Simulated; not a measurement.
# Bi chain started as a zigzag: one chain at several levels of theory

Aim: how far do the period, the moment and the conductance of the Bi chain started as a zigzag depend on the functional, the datasets and spin-orbit coupling, and at what cost?

Program: an electronic-structure code. Level of theory: DFT PBE, plane waves, PAW; relaxation of a chain's period, in the first sound run; inputs show where later runs differ. Results are calculated unless marked as measured.

### Step 1. Starting point

The cell holds 2 atoms: 2 Bi. Cell: a = 9.000 Å, b = 7.500 Å, c = 4.966 Å, α = 90.0°, β = 90.0°, γ = 90.0°. Vacuum lies along a and b. The structure's axis is c.

### Step 2. Relaxation of atoms and period, level PBE, cutoff 420 eV

Band widths follow the bond lengths, so the chain is relaxed first. The atoms and the third cell vector are free; the box across stays fixed as vacuum. Moments are seeded so that a magnetic state can form if it lies lower. A Fermi-Dirac smearing is set since the result may be a metal. The pressure printed is a third of the stress's trace over the whole box, vacuum included; only the stress along the axis is relaxed.

Input file input.yaml:

```yaml
crystal:
  lattice:
    - [9.0, 0.0, 0.0]
    - [0.0, 7.5, 0.0]
    - [0.0, 0.0, 4.9656972622]
  atoms:
    - { symbol: Bi, position: [0.426658109, 0.5, 0.0], spin: 0.5 }
    - { symbol: Bi, position: [0.573341891, 0.5, 0.5], spin: 0.5 }
magnetization:
  spin_polarized: true
kpoints:
  mp_grid: { grid: [1, 1, 17] }
scf:
  occupations: { method: fermi_dirac, width: 0.05 }
hamiltonian:
  xc: pbe
relax:
  cell: { fix: [a, b, alpha, beta, gamma] }
  max_steps: 60
```

Launch:

```sh
$ dft run input.yaml --threads 4 --pin off --max-ram 8192MiB --backend cpu --events-out ev --progress --plain --runs-dir out
```

Numbers of over 12 decimals in the logs are rounded to 6 here.

The program printed:

```text
Engine: dft, aarch64-unknown-linux-gnu
Pseudopotentials: kind: paw
Pseudopotential: Bi, paw, valence charge 15, recommended cutoff 420 eV (normal), Bi.paw
Functional definition: PBE
  parameter kappa = 0.804
  parameter beta = 0.066725
  exchange = pbe_x(kappa = kappa, mu = beta*pi^2/3)
  correlation = pbe_c(beta = beta)
Crystal: 2 atoms, lattice volume = 335.185 Å³
Basis set: ecut = 420 eV, 6555 PW (Γ), exchange–correlation on 128×108×72 points (8 copies of the dense FFT grid, shifted against one another)
Bands: 20, of which v1, the nominal top of the filled ones, is band 15 counted from 1 (14 counted from 0)
Symmetry: 8 space group operations
Space group: Pmma (ITA 51), of the structure as read, at distance tolerance 6.9e-5 Å
Magnetic group: BNS 51.289 (UNI 387), of the structure as read, at distance tolerance 6.9e-5 Å
k-points: 9 of 17
Non-local potential: Bi, projectors of the file, l = 0: 2, l = 1: 2, l = 2: 2, l = 3: 2
PAW form: soft (Blöchl's): semilocal exchange-correlation on the pseudo side does not see the compensation charge
PAW one-centre angular grid: Bi, 590 points (default); XC on 64 Gauss nodes
Initial density: superposition of atomic densities (neutral atoms: chi_scale 0, normalization atom)
Starting moments: Σ|m| = 1 μB on 2 of 2 sites
Initial wavefunctions: pseudopotential atomic-orbital guess
Functional: x = pbe(κ = 0.804, μ = 0.219515), c = pbe(β = 0.066725)
iter 1 solved again at ethr=6.78e-4 eV; its pass at ethr=3.10e-3 eV (dr2=2.03e-1 eV) is discarded
SCF iter   1: F=—  HF=-24791.046256 eV  |F-HF|=—  |Δ(HF+E_count)|=         —  Δρ=8.69e-3 (↑8.69e-3 ↓7.96e-3)  dr2=2.07e-1  dr2_m=1.86e-1  M=0.175 μB ∫|m|=0.175 μB  β_m=0.30  ethr=6.78e-4  ⟨swp⟩=1.0  Hψ=2511  notcnv=0
preconditioner: auto → LDOS  [metal: Δε(μ)=0.058 eV  Ē_g=5.377 eV  σ=0.050 eV  W_gap=0.28  n_scr=38 (ndim 8)  ℏωp=5.3 eV  f_vac=0.630  D(μ)=2.39/eV (n_scr^D=8)]
spin=Collinear: LDOS preconditioning applied to the charge; magnetization (m = ρ↑ − ρ↓) channel mixes plain (no charge-response kernel on spin).
SCF iter   2: F=—  HF=-24791.038348 eV  |F-HF|=—  |Δ(HF+E_count)|=   7.91e-3  Δρ=6.07e-3 (↑6.07e-3 ↓5.77e-3)  dr2=1.13e-1  dr2_m=9.35e-2  M=0.140 μB ∫|m|=0.140 μB  β_m=0.30  ethr=6.78e-4  ⟨swp⟩=2.0  Hψ=418  notcnv=0
SCF iter   3: F=—  HF=-24791.017582 eV  |F-HF|=—  |Δ(HF+E_count)|=   2.08e-2  Δρ=4.21e-3 (↑3.77e-3 ↓4.21e-3)  dr2=7.03e-3  dr2_m=4.75e-2  M=0.103 μB ∫|m|=0.103 μB  β_m=0.30  ethr=3.78e-4  ⟨swp⟩=3.3  Hψ=590  notcnv=0
SCF iter   4: F=—  HF=-24791.027543 eV  |F-HF|=—  |Δ(HF+E_count)|=   9.96e-3  Δρ=2.83e-3 (↑2.78e-3 ↓2.83e-3)  dr2=1.56e-3  dr2_m=2.40e-2  M=0.085 μB ∫|m|=0.085 μB  β_m=0.30  ethr=2.34e-5  ⟨swp⟩=2.5  Hψ=635  notcnv=0
SCF iter   5: F=—  HF=-24791.031367 eV  |F-HF|=—  |Δ(HF+E_count)|=   3.82e-3  Δρ=2.03e-3 (↑2.03e-3 ↓1.95e-3)  dr2=1.95e-4  dr2_m=1.21e-2  M=0.069 μB ∫|m|=0.070 μB  β_m=0.30  ethr=5.21e-6  ⟨swp⟩=2.2  Hψ=525  notcnv=0
SCF iter   6: F=—  HF=-24791.033320 eV  |F-HF|=—  |Δ(HF+E_count)|=   1.95e-3  Δρ=1.43e-3 (↑1.41e-3 ↓1.43e-3)  dr2=3.12e-5  dr2_m=6.17e-3  M=0.057 μB ∫|m|=0.057 μB  β_m=0.30  ethr=6.49e-7  ⟨swp⟩=2.0  Hψ=616  notcnv=0
SCF iter   7: F=—  HF=-24791.034365 eV  |F-HF|=—  |Δ(HF+E_count)|=   1.04e-3  Δρ=1.01e-3 (↑1.01e-3 ↓1.01e-3)  dr2=9.22e-6  dr2_m=3.14e-3  M=0.048 μB ∫|m|=0.048 μB  β_m=0.30  ethr=1.04e-7  ⟨swp⟩=3.0  Hψ=678  notcnv=0
Mixer restart at iter 7: flushing history
spin-set hold released at iteration 7 (site moments contracting): the magnetisation degrees of freedom join the quasi-Newton model from the next iteration; the mixer history was flushed
SCF iter   8: F=—  HF=-24791.034940 eV  |F-HF|=—  |Δ(HF+E_count)|=   5.75e-4  Δρ=7.24e-4 (↑7.23e-4 ↓7.24e-4)  dr2=5.68e-6  dr2_m=1.61e-3  M=0.040 μB ∫|m|=0.040 μB  β_m=0.65  ethr=3.07e-8  ⟨swp⟩=2.0  Hψ=452  notcnv=0
SCF iter   9: F=—  HF=-24791.035732 eV  |F-HF|=—  |Δ(HF+E_count)|=   7.92e-4  Δρ=6.47e-5 (↑6.09e-5 ↓6.47e-5)  dr2=3.95e-7  dr2_m=1.20e-5  M=0.014 μB ∫|m|=0.015 μB  β_m=0.82  ethr=1.89e-8  ⟨swp⟩=3.0  Hψ=718  notcnv=0
SCF iter  10: F=—  HF=-24791.035790 eV  |F-HF|=—  |Δ(HF+E_count)|=   5.79e-5  Δρ=3.56e-5 (↑3.39e-5 ↓3.56e-5)  dr2=2.43e-7  dr2_m=3.68e-6  M=0.008 μB ∫|m|=0.008 μB  β_m=0.91  ethr=1.32e-9  ⟨swp⟩=3.0  Hψ=733  notcnv=0
SCF iter  11: F=—  HF=-24791.035811 eV  |F-HF|=—  |Δ(HF+E_count)|=   2.14e-5  Δρ=9.12e-6 (↑9.12e-6 ↓8.47e-6)  dr2=1.00e-6  dr2_m=7.66e-8  M=0.001 μB ∫|m|=0.001 μB  β_m=0.74  ethr=8.11e-10  ⟨swp⟩=4.0  Hψ=1006  notcnv=0
SCF iter  12: F=—  HF=-24791.035811 eV  |F-HF|=—  |Δ(HF+E_count)|=   5.38e-8  Δρ=2.62e-6 (↑2.62e-6 ↓2.45e-6)  dr2=3.69e-9  dr2_m=1.89e-8  M=0.000 μB ∫|m|=0.001 μB  β_m=0.87  ethr=3.33e-10  ⟨swp⟩=3.7  Hψ=1566  notcnv=0
SCF iter  13: F=—  HF=-24791.035811 eV  |F-HF|=—  |Δ(HF+E_count)|=   1.05e-7  Δρ=2.31e-7 (↑2.31e-7 ↓2.31e-7)  dr2=3.19e-10  dr2_m=7.33e-11  M=0.000 μB ∫|m|=0.000 μB  β_m=0.90  ethr=1.23e-11  ⟨swp⟩=4.1  Hψ=1071  notcnv=0
SCF iter  14: F=-24791.035811 eV  HF=-24791.035811 eV  |F-HF|=5.09e-11  |Δ(HF+E_count)|=  3.82e-10  Δρ=6.72e-8 (↑6.52e-8 ↓6.72e-8)  dr2=7.20e-11  dr2_m=6.09e-13  M=-0.000 μB ∫|m|=0.000 μB  ethr=1.06e-12  ⟨swp⟩=3.0  Hψ=767  notcnv=0
WARN: the starting moments were not kept: the SCF closed with an absolute magnetisation of 2.5e-6 μB, where they sum to 1 μB in size (2 sites). That is at most 0.1 of that sum. Measured as dr2_m measures the in/out step, that magnetisation stands 2.8e-13 eV from none, at or under the dr2_threshold of 1.0e-7 eV: it is no larger than a step whose dr2_m would equal this threshold. The system may hold no moment; this SCF [...]
SCF 1 converged in 14 iterations: F = -24791.035811 eV  dr2 = 7.20e-11
  greatest PAW one-centre occupation: 0.987 electrons in one spin orbital (limit 2), on the Bi atom at site 1 (counted from 0), in its partial waves of l = 2
relax step   1: F+E_penalty+E_count = -24791.03581129 eV  Δ(F+E_penalty+E_count) = +0.000e0 eV  max|allowed force component| = 1.217e0 eV/Å  Δτ_max = 0.0000 Å  P = +0.656 GPa  Ω = 335.185 Å³  fix = [a, b, alpha, beta, gamma]  reactions: a +0.802, b +0.253 GPa  (14 SCF iters, dr2 threshold 1.00e-7 eV, accepted)
Crystal: 2 atoms, lattice volume = 333.938 Å³
Basis set: ecut = 420 eV, 6531 PW (Γ), exchange–correlation on 128×108×72 points (8 copies of the dense FFT grid, shifted against one another)
Initial density: handed on by an earlier stage of this run
Starting moments: Σ|m| = 1 μB on 2 of 2 sites; this step starts from the density that it was given
Initial wavefunctions: those handed on with the density
[...]
relax step   4: F+E_penalty+E_count = -24791.64450689 eV  Δ(F+E_penalty+E_count) = -2.070e-1 eV  max|allowed force component| = 4.719e-1 eV/Å  Δτ_max = 0.0857 Å  P = -0.816 GPa  Ω = 318.135 Å³  energy of the carried Pulay correction = +6.957e-4 eV  fix = [a, b, alpha, beta, gamma]  reactions: a -0.543, b +0.268 GPa  (8 SCF iters, dr2 threshold 2.00e-7 eV, accepted)
[...]
relax step   5: F+E_penalty+E_count = -24791.80344331 eV  Δ(F+E_penalty+E_count) = -1.589e-1 eV  max|allowed force component| = 5.376e-1 eV/Å  Δτ_max = 0.0353 Å  P = -0.634 GPa  Ω = 301.376 Å³  energy of the carried Pulay correction = +1.416e-3 eV  fix = [a, b, alpha, beta, gamma]  reactions: a -0.680, b +0.278 GPa  (7 SCF iters, dr2 threshold 2.00e-7 eV, accepted)
[...]
relax step   6: F+E_penalty+E_count = -24791.88839228 eV  Δ(F+E_penalty+E_count) = -8.495e-2 eV  max|allowed force component| = 3.787e-1 eV/Å  Δτ_max = 0.0226 Å  P = +0.210 GPa  Ω = 285.041 Å³  energy of the carried Pulay correction = +2.155e-3 eV  fix = [a, b, alpha, beta, gamma]  reactions: a +0.284, b +0.277 GPa  (7 SCF iters, dr2 threshold 2.00e-7 eV, accepted)
[...]
relax step   7: F+E_penalty+E_count = -24791.89773512 eV  Δ(F+E_penalty+E_count) = -9.343e-3 eV  max|allowed force component| = 7.297e-2 eV/Å  Δτ_max = 0.0346 Å  P = +0.035 GPa  Ω = 280.779 Å³  energy of the carried Pulay correction = +2.355e-3 eV  fix = [a, b, alpha, beta, gamma]  reactions: a -0.225, b +0.286 GPa  (7 SCF iters, dr2 threshold 2.00e-7 eV, accepted)
[...]
relax step   8: F+E_penalty+E_count = -24791.89836401 eV  Δ(F+E_penalty+E_count) = -6.289e-4 eV  max|allowed force component| = 1.920e-3 eV/Å  Δτ_max = 0.0068 Å  P = +0.049 GPa  Ω = 282.033 Å³  energy of the carried Pulay correction = +2.296e-3 eV  fix = [a, b, alpha, beta, gamma]  reactions: a -0.140, b +0.284 GPa  (6 SCF iters, dr2 threshold 2.00e-7 eV, accepted)
Basis set: ecut = 420 eV, 5499 PW (Γ), exchange–correlation on 128×108×60 points (8 copies of the dense FFT grid, shifted against one another)
Initial wavefunctions: pseudopotential atomic-orbital guess (no wavefunctions were taken with the density)
iter 1 solved again at ethr=6.86e-8 eV; its pass at ethr=3.10e-3 eV (dr2=2.06e-5 eV) is discarded
SCF iter   1: F=—  HF=-24791.896853 eV  |F-HF|=—  |Δ(HF+E_count)|=         —  Δρ=4.09e-5 (↑4.09e-5 ↓4.09e-5)  dr2=3.61e-6  dr2_m=1.85e-12  M=0.000 μB ∫|m|=0.000 μB  β_m=0.30  ethr=6.86e-8  ⟨swp⟩=4.1  Hψ=3100  notcnv=0
preconditioner: auto → Resta (q_TF=auto, 1.878 Å⁻¹)  ε∞=1.9  [insulator: Δε(μ)=0.324 eV  Ē_g=6.631 eV  σ=0.050 eV  W_gap=0.92  n_scr=38 (ndim 8)  ℏωp=6.3 eV  f_vac=0.608  D(μ)=0.34/eV (n_scr^D=0)  ε∞_Penn≈1.9  vacuum switching on, ρ_ref=3.2e-3 e/Å³]
spin=Collinear: Resta preconditioning applied to the charge; magnetization (m = ρ↑ − ρ↓) channel mixes plain (no charge-response kernel on spin).
SCF iter   2: F=—  HF=-24791.896819 eV  |F-HF|=—  |Δ(HF+E_count)|=   3.39e-5  Δρ=2.81e-5 (↑2.81e-5 ↓2.81e-5)  dr2=1.57e-6  dr2_m=1.45e-12  M=0.000 μB ∫|m|=0.000 μB  β_m=0.57  ethr=1.20e-8  ⟨swp⟩=1.2  Hψ=377  notcnv=0
SCF iter   3: F=—  HF=-24791.896851 eV  |F-HF|=—  |Δ(HF+E_count)|=   3.20e-5  Δρ=3.66e-6 (↑3.65e-6 ↓3.66e-6)  dr2=2.35e-8  dr2_m=5.76e-13  M=0.000 μB ∫|m|=0.000 μB  β_m=0.64  ethr=5.22e-9  ⟨swp⟩=2.6  Hψ=663  notcnv=0
SCF iter   4: F=—  HF=-24791.896851 eV  |F-HF|=—  |Δ(HF+E_count)|=   6.42e-8  Δρ=4.18e-7 (↑4.18e-7 ↓4.17e-7)  dr2=7.40e-10  dr2_m=4.26e-14  M=0.000 μB ∫|m|=0.000 μB  β_m=0.77  ethr=7.83e-11  ⟨swp⟩=3.0  Hψ=642  notcnv=0
SCF iter   5: F=—  HF=-24791.896851 eV  |F-HF|=—  |Δ(HF+E_count)|=   1.42e-9  Δρ=4.88e-8 (↑4.85e-8 ↓4.88e-8)  dr2=3.50e-11  dr2_m=2.19e-15  M=0.000 μB ∫|m|=0.000 μB  β_m=0.70  ethr=2.47e-12  ⟨swp⟩=2.1  Hψ=580  notcnv=0
SCF iter   6: F=-24791.896851 eV  HF=-24791.896851 eV  |F-HF|=1.46e-11  |Δ(HF+E_count)|=  2.18e-11  Δρ=1.12e-8 (↑1.10e-8 ↓1.12e-8)  dr2=1.46e-12  dr2_m=5.76e-16  M=0.000 μB ∫|m|=0.000 μB  ethr=1.00e-12  ⟨swp⟩=6.0  Hψ=1586  notcnv=0
the starting moments were not kept: the SCF closed with an absolute magnetisation of 3.0e-8 μB, where they sum to 1 μB in size (2 sites). That is at most 0.1 of that sum. Measured as dr2_m measures the in/out step, that magnetisation stands 5.4e-17 eV from none, at or under the dr2_threshold of 2.0e-11 eV: it is no larger than a step whose dr2_m would equal this threshold.
SCF 9 converged in 6 iterations: F = -24791.896851 eV  dr2 = 1.46e-12
relax step   9: F+E_penalty+E_count = -24791.89685073 eV  Δ(F+E_penalty+E_count) = +1.513e-3 eV  max|allowed force component| = 1.231e-3 eV/Å  Δτ_max = 0.0000 Å  P = +0.046 GPa  Ω = 282.033 Å³  fix = [a, b, alpha, beta, gamma]  reactions: a -0.141, b +0.282 GPa  stress off target by 2.48e-3 GPa on what of the cell is left free  SCF on the basis re-selected at this cell (its energy is not comparable with the rows above)  (6 SCF iters)
basis re-selected at this cell: Δ(F+E_penalty+E_count) = +1.513e-3 eV, ΔP = -0.002 GPa vs the last step (what re-selecting the basis moved, of the pressure what is left beyond the Pulay correction that the steps carried, after the strain that the cell walked since its last selection, with what the two solves' SCF thresholds leave and, on support functions, any second-order correction that the steps lacked; it is no measure of the basis error at this ecutwfc). The dense FFT grid was sized anew with the basis: this SCF ran on 64×54×30 points, the steps before it on 64×54×36, so part of this shift can come from that change (see relax.cell in the input reference). [rest of the remark cut]
SCF converged after 6 iterations
Magnetization: 0.0000 μB (15.0000 up, 15.0000 down)
Absolute magnetization: 0.0000 μB (∫|ρ↑−ρ↓|, with the PAW one-centre terms)
Spin contamination: 0.0000 ħ² per cell (⟨S²⟩ above its minimum at these occupations)
Per-site moments (μB) at R_I (Å): [(-6.371230932517548e-10, 1.196251), (-6.371230962700737e-10, 1.196251)]
Free energy (F): -24791.896851 eV
Harris-Foulkes:  -24791.896851 eV  (|F-HF|=1.46e-11)
Internal energy: -24791.893062 eV  (E = F + TS)
E sigma→0 (E₀):  -24791.894956 eV
Entropy (-TS):   -0.003789 eV (-1.894 meV/atom)
Fermi energy:    -0.795578 eV
--- Per-component energies (eV) ---
  E_band       = -520.983148
  E_kinetic    = 603.624503
  E_local      = -6457.827952  (includes V_loc(G=0)·N_el)
  E_nonlocal   = 1118.238726
  E_hartree    = 2536.185185
  E_xc         = -299.987272
  E_vxc        = -284.940514  (∫ρ·V_xc dr)
  E_paw        = -21326.687753  (= ΣΔE_a)
  E_vpaw       = -572.447374  (= ΣTr[D̂ρ^β])
  E_aug_tail   = -0.000871  (compensation charges beyond the density's cutoff)
  E_ewald      = -965.437628
  E_smearing   = -0.003789  (= −TS)
  E_closure    = -0.000000  (closes the sum)
  Σ components = -24791.896851   (vs F -24791.896851, Δ=0.00e0)
--- Forces (eV/Å), atoms counted from 1 ---
  atom   1  Bi     0.00123069     0.00000000     0.00000000
  atom   2  Bi    -0.00123069     0.00000000     0.00000000
  max |Σ_I F_I| component: 0.00e0 eV/Å
--- Stress (GPa, compression-positive) ---
       -0.140665       0.000000       0.000000
        0.000000       0.282478       0.000000
        0.000000       0.000000      -0.002483
  P = ⅓ Tr σ = 0.0464 GPa (0.464 kbar)
--- Relaxed structure (8 steps of the walk, 8 accepted, 1 SCFs on fresh bases) ---
  F+E_penalty+E_count = -24791.89685073 eV   max|allowed force component| = 1.231e-3 eV/Å   (the final SCF, on the basis selected at the relaxed cell)
  cell:  # Å, volume = 282.0333 Å³
    - [9.0, 0.0, 0.0]
    - [0.0, 7.5, 0.0]
    - [0.0, 0.0, 4.178270]
  atoms:
    - { symbol: Bi, position: [0.388258, 0.5, 0.0] }
    - { symbol: Bi, position: [0.611742, 0.5, 0.5] }
```

Elapsed: 18 s, on 4 threads of Arm Neoverse V2, shared host; peak memory 0.61 GiB.

The steps of the relaxation:

| step | energy less that of the first step (eV) | largest force component (eV/Å) | pressure (GPa) | volume (Å³) |
| --- | --- | --- | --- | --- |
| 1 | 0.0000 | 1.2174 | 0.66 | 335.18 |
| 2 | -0.3923 | 0.4746 | -0.49 | 333.94 |
| 3 | -0.4017 | 1.4195 | -1.33 | 320.75 |
| 4 | -0.6087 | 0.4719 | -0.82 | 318.13 |
| 5 | -0.7676 | 0.5376 | -0.63 | 301.38 |
| 6 | -0.8526 | 0.3787 | 0.21 | 285.04 |
| 7 | -0.8619 | 0.0730 | 0.03 | 280.78 |
| 8 | -0.8626 | 0.0019 | 0.05 | 282.03 |
| 9* | -0.8610 | 0.0012 | 0.05 | 282.03 |

Relaxation steps marked * repeat the geometry before them on a plane-wave basis chosen anew for their cell, so energy and pressure can jump there.

Forces are held to the 8 operations that the run works with; a distortion that breaks them can't arise in this run.

| cell as run | before | after | change |
| --- | --- | --- | --- |
| c (Å) | 4.966 | 4.178 | -15.9 % |

The atoms that moved most (Å, along periodic axes as changes of fractional coordinates times the final cell, across vacuum about the mean position):

| atom | dx | dy | dz | length |
| --- | --- | --- | --- | --- |
| Bi1 | -0.346 | 0.000 | 0.000 | 0.346 |
| Bi2 | 0.346 | 0.000 | 0.000 | 0.346 |

Final coordinates:

```xyz
2
Lattice="9.0000 0.0000 0.0000 0.0000 7.5000 0.0000 0.0000 0.0000 4.1783" Properties=species:S:1:pos:R:3
Bi    3.4943    3.7500    0.0000
Bi    5.5057    3.7500    2.0891
```

This step gave:

```yaml
energy_at_zero_smearing: -24791.8950 eV
cell_length_along_the_wire: 4.178 Å
```

The cell's length comes to 4.178 Å with no moment. That is -16 % against the start, more than a small adjustment.

[end of part 1 of 4]

[Logs are printed without paths, hosts, clocks, repeated set-up lines and the standing remarks that a program may print on its own settings, such as how far it seeks lower states.]

[Hosts, paths, dates, database ids (printed as entryN), source tags and the programs' standing remarks are cut or masked in the printed files.]
